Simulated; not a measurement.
A free-standing 2H monolayer of MgBr₂ at its r2SCAN geometry, run in a plane-wave code at 2 levels of theory. The cell comes from a prototype generator: it can be a known phase or a hypothetical one. No magnetic order is allowed.

The HSE06+SOC input:
```yaml
crystal:
  lattice:
    - [3.7466256135, 0.0, 0.0]
    - [-1.8733128068, 3.2446729598, 0.0]
    - [0.0, 0.0, 30.3318364]
  atoms:
    - { symbol: Mg, position: [0.3333333333, 0.6666666667, 0.2967179396] }
    - { symbol: Br, position: [0.6666666667, 0.3333333333, 0.3515318855] }
    - { symbol: Br, position: [0.6666666667, 0.3333333333, 0.2419039937] }
  periodic: [true, true, false]
kpoints:
  mp_grid: { grid: [6, 6, 1] }
  band_path:
    path: [[0.0, 0.0, 0.0], [0.5, 0.0, 0.0], [0.3333333333, 0.3333333333, 0.0]]
    npoints: 1
hamiltonian:
  xc: hse06
scf:
  occupations: { method: fixed }
  n_extra_bands: 8
magnetization:
  noncollinear: true
  spin_orbit: true
output:
  eigenvalues: true
```

Main results, then, where recorded, the levels near the gap in eV from the Fermi energy (columns number the bands from 0), one row a point of the path (Γ, M, K):
```
Crystal: 3 atoms, lattice volume = 368.731 Å³
Symmetry: 12 space group operations + 12 with time reversal
Magnetic group: BNS 187.210 (UNI 1440)
```
```
Basis set: ecut = 420 eV, 7277 PW (Γ)
k-points: 7 of 36 (time reversal used)
SCF 1 stopped early in 5 iterations: F = -7494.925682 eV  dr2 = 5.45e-5
Exchange kernel: α = 0.2500, screened, ω = 0.2079 Å⁻¹, Wigner–Seitz truncation, v(0) = 1046.5523 eV·Å³, q-mesh 6×6×1
SCF 2 stopped early in 5 iterations: F = -7496.993717 eV  dr2 = 1.16e-6
hybrid outer 1: dexx = +4.714e-3 eV, tail = 3.96e-5 eV
SCF 3 converged in 3 iterations: F = -7496.994160 eV  dr2 = 4.89e-8
hybrid outer 2: dexx = +2.540e-7 eV, tail = 1.23e-7 eV, Δε = 5.45e-3 eV
Free energy (F): -7496.994160 eV
Fermi energy:    -7.704752 eV
```
```tsv
band_18	band_19	band_20	band_21	band_22	band_23	band_24	band_25	band_26	band_27	band_28	band_29
-0.497	-0.497	-0.403	-0.403	0.000	0.000	4.745	4.745	7.008	7.008	7.477	7.477
-1.478	-1.478	-0.873	-0.873	-0.498	-0.498	5.532	5.532	6.002	6.002	8.292	8.292
-2.507	-2.386	-2.316	-2.114	-0.443	-0.439	6.203	6.287	6.488	6.590	10.224	10.232
```

With HSE06+SOC the gap is 4.75 eV and direct, at Γ.

Question: Another run on the same cell gave
```
Basis set: ecut = 420 eV, 7277 PW (Γ)
k-points: 7 of 36 (time reversal used)
SCF 1 stopped early in 2 iterations: F = -7494.167302 eV  dr2 = 3.17e-4
SCF 2 stopped early in 6 iterations: F = -7498.401170 eV  dr2 = 8.72e-7
hybrid outer 1: dexx = +6.755e-3 eV, tail = 5.82e-5 eV
SCF 3 converged in 5 iterations: F = -7498.401745 eV  dr2 = 1.30e-10
hybrid outer 2: dexx = +5.992e-7 eV, tail = 3.86e-8 eV, Δε = 2.30e-3 eV, ΔF = 6.41e-3 eV/Å
SCF 4 converged in 2 iterations: F = -7498.401745 eV  dr2 = 1.40e-10
hybrid outer 3: dexx = +3.252e-10 eV, tail = 3.37e-10 eV, Δε = 3.21e-5 eV, ΔF = 7.81e-5 eV/Å
Free energy (F): -7498.401745 eV
Fermi energy:    -8.284182 eV
--- Forces (eV/Å), atoms counted from 1 ---
  atom   1  Mg      0.00000      0.00000      0.00000
  atom   2  Br      0.00000      0.00000    -0.04083
  atom   3  Br      0.00000      0.00000      0.04083
--- 2D stress c σ (N/m, compression-positive) ---
       -0.054329       0.000000       0.000000
        0.000000      -0.054329       0.000000
        0.000000       0.000000       0.000000
  P = ½ c Tr σ = -0.0543 N/m
```
```tsv
band_9	band_10	band_11	band_12	band_13	band_14
-0.481	0.000	0.000	5.649	7.878	8.241
-1.256	-0.697	-0.340	6.461	6.931	9.226
-2.352	-2.088	-0.258	7.174	7.493	11.173
```
Which level of theory gave it?

Answer: It is PBE0, judged by the exchange loop and the size of the gap (a near hybrid could fit too), on 6×6×1; the blocks that differ from the first input, but for the band path:
```yaml
hamiltonian:
  xc: pbe0
scf:
  occupations: { method: fixed }
  n_extra_bands: 4
output:
  forces: true
  stress: true
  eigenvalues: true
```
(magnetization left out)
The PBE0 gap is direct at Γ: 5.65 eV. The mean stress, -0.1 N/m, is small, and the program warns that its thresholds are loose for a hybrid's stress.

Totals of different functionals, or with and without spin-orbit coupling, can't be compared.

Only the levels marked +SOC include spin-orbit coupling.

The meshes of the hybrids are coarse, so their gaps aren't converged to the digits shown.

Cost: 5 timed runs behind this (inputs of 3 atoms) needed 6.3 to 56 s of wall time each (median 8.4 s), on 2 threads of AMD EPYC 7R13 (Zen 3), plus one NVIDIA H100 GPU for 4 of the runs. Among them: r2SCAN relaxation, 6.3 s on one NVIDIA H100 GPU, with 2 threads; PBE band structure, 7.7 s on 2 threads; PBE relaxation, 8.4 s on one NVIDIA H100 GPU, with 2 threads; PBE0 single point, 14 s on one NVIDIA H100 GPU, with 2 threads. The times give a sense of scale, and aren't a controlled comparison. The hosts were shared, so the times are rough. The program was a development build.
